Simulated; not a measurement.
Method: DFT PBE, scalar-relativistic, plane waves, PAW. All cells share a 420 eV cutoff and Γ-centred k meshes spaced at most about 0.3 Å⁻¹ (about 0.25 or finer for metals, 2π included). No spin polarisation in the final relaxations.

All energies are static (0 K, no zero-point motion).

Two relaxed structures of GePt3:

A.

```
CELL_PARAMETERS angstrom
2.13469 1.23246 4.09971
-2.13469 1.23246 4.09971
0.00000 -2.46493 4.09971
ATOMIC_POSITIONS crystal
Ge 0.00000 0.00000 0.00000
Pt 0.72890 0.72890 0.72890
Pt 0.27110 0.27110 0.27110
Pt 0.50000 0.50000 0.50000
```

B.

```
CELL_PARAMETERS angstrom
5.31085 0.00000 0.00000
-2.65542 4.59933 0.00000
0.00000 0.00000 3.69298
ATOMIC_POSITIONS crystal
Ge 0.00000 0.00000 0.50000
Pt 0.34732 0.23100 0.00000
Pt 0.76900 0.11632 0.00000
Pt 0.88368 0.65268 0.00000
```

Question: Which would you expect to be lower, and how large is the difference?

Answer: A is lower, by 209 meV/atom. A has space group R-3m (No. 166), 16.2 Å³/atom and no gap on its mesh; B has space group P-6 (No. 174), 22.6 Å³/atom and no gap. Counting Pt atoms around Ge (those within 1.25 times the shortest such distance or 1.15 times the sum of covalent radii; a plus sign parts nearer from farther groups), A has Ge 6+6 and B has Ge 6. The denser one is the lower, and pressure would at first widen the difference. Both come from invented guesses.

Spin–orbit coupling, which can matter for Pt, is left out. Cells relaxed within their symmetry can be saddle points.

Timing: of two of the runs behind this (PBE cell relaxation; inputs of 4 atoms), the shorter needed 54 s of wall time and the longer 63 s, on 1 to 4 threads of AMD EPYC 7R43 (Zen 3) or Intel Xeon 6975P-C (Granite Rapids). Launch command of the longer: `dft run input.yaml --threads 4 --pin off --max-ram 8192MiB --backend cpu --events-out ev --progress --plain --runs-dir out`. The hosts were shared with other jobs. The program was a development build.
